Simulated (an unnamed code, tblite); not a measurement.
# BeBr₂ with GFN1-xTB from a Python script

These are simulated results from tblite 0.8.0, not measurements. The cell was built from a prototype and was relaxed with r2SCAN in plane waves (unnamed code). Not every such cell is a known phase. All runs are without spin polarisation.

Space group Fm-3m (No. 225), cubic; conventional cell a = 6.477 Å, 22.64 Å³ an atom. Be is surrounded by 8 Br at 2.80 Å; Br is surrounded by 4 Be at 2.80 Å.

tblite solves periodic systems at the zone centre alone, so the script builds a cluster of 2×2×2 conventional cells (96 atoms), which folds in a coarse mesh of k points.

Input script:

```python
import json
from ase import Atoms
from ase.build import make_supercell
from ase.units import Bohr, GPa, Hartree
from tblite.interface import Calculator

atoms = Atoms(['Be', 'Br', 'Br'],
              cell=[[0.0, 3.238284, 3.238284], [3.238284, 0.0, 3.238284], [3.238284, 3.238284, 0.0]],
              scaled_positions=[[0.0, 0.0, 0.0], [0.25, 0.25, 0.25], [0.75, 0.75, 0.75]],
              pbc=True)
cluster = make_supercell(atoms, [[-2, 2, 2], [2, -2, 2], [2, 2, -2]])
calc = Calculator('GFN1-xTB', cluster.numbers, cluster.positions / Bohr, lattice=cluster.cell[:] / Bohr, periodic=cluster.pbc)
calc.set('temperature', 0.02 / Hartree)
calc.set('max-iter', 150)
res = calc.singlepoint()
levels = res.get('orbital-energies') * Hartree
nv = round(res.get('orbital-occupations').sum() / 2)
cells = len(cluster) // len(atoms)
out = {'energy_per_cell': res.get('energy') * Hartree / cells, 'homo': levels[nv - 1], 'lumo': levels[nv],
       'stress': (-res.get('virial') * Hartree / cluster.get_volume() / GPa).tolist(), 'charges': res.get('charges')[:len(atoms)].tolist(), 'electrons': 2 * nv / cells}
json.dump(out, open('results.json', 'w'))
for key, value in out.items():
    print(key, value)
```

Command: `python run.py`.

The log:

```
------------------------------------------------------------
  cycle        total energy    energy error   density error
------------------------------------------------------------
      1     -266.5593049665  -2.6602480E+02   7.0402011E-01
      2     -269.9202194617  -3.3609145E+00   5.0886473E-01
      3     -272.6079933413  -2.6877739E+00   2.9246768E-01
      4     -273.2350835514  -6.2709021E-01   1.0750679E-01
      5     -273.6482003386  -4.1311679E-01   2.7622997E-02
      6     -273.6666491075  -1.8448769E-02   1.1299038E-02
      7     -273.6705467737  -3.8976663E-03   2.9698615E-03
      8     -273.6708796958  -3.3292203E-04   4.8647528E-04
      9     -273.6708788937   8.0200755E-07   4.0097818E-04
     10     -273.6708823944  -3.5006677E-06   5.3536247E-05
     11     -273.6708823551   3.9292502E-08   6.3424673E-05
     12     -273.6708824594  -1.0425737E-07   3.0700450E-05
     13     -273.6708824893  -2.9888838E-08   9.8888076E-07
------------------------------------------------------------

energy_per_cell -232.7176258451455
homo -10.597758845360799
lumo -10.50425124039637
stress [[1.9382101881336973, -8.481449704666196e-07, -8.481449612177092e-07], [-8.481449702472667e-07, 1.9382101881337348, -8.481449694655584e-07], [-8.48144961600397e-07, -8.481449695666642e-07, 1.9382101881336546]]
charges [0.35378750904620426, -0.17689430799474865, -0.17689253372109962]
electrons 16.0
```

The cycle table is in hartree for the whole cluster, and the lines after it are in eV (the energy for one cell). The printed stress is in GPa and positive in compression, and the pressure is its mean diagonal.

GFN1-xTB gives a gap of 0.09 eV. On the same cell, plane-wave PBE (unnamed code, 8×8×8 k points and the special points) gives a gap of 0.24 eV and r2SCAN a gap of 0.81 eV; on shared hosts these took about 3.3 and 9.6 core-seconds on the 3-atom cell. Semilocal gaps usually lie below measured ones.

The same script was run on cells scaled at fixed shape and fractional coordinates:

```json
{"volume (Å³/atom)": "19.92", "energy (meV/atom)": "120.8", "pressure (GPa, positive in compression)": "13.70", "gap (eV)": "0.17"}
{"volume (Å³/atom)": "21.28", "energy (meV/atom)": "35.7", "pressure (GPa, positive in compression)": "6.78", "gap (eV)": "0.13"}
{"volume (Å³/atom)": "22.64", "energy (meV/atom)": "0.0", "pressure (GPa, positive in compression)": "1.94", "gap (eV)": "0.09"}
{"volume (Å³/atom)": "24.00", "energy (meV/atom)": "-1.2", "pressure (GPa, positive in compression)": "-1.44", "gap (eV)": "0.06"}
{"volume (Å³/atom)": "25.36", "energy (meV/atom)": "21.6", "pressure (GPa, positive in compression)": "-3.78", "gap (eV)": "0.04"}
```

A Birch-Murnaghan fit puts the minimum at 23.36 Å³/atom, 3.2 % above the given cell, with a bulk modulus of 57.2 GPa at fixed shape.

xTB was fitted mostly to molecules, and a small cluster samples few k points, so gaps, pressures and kinks along a curve can be far from a solid's.

Spin-orbit coupling is left out.
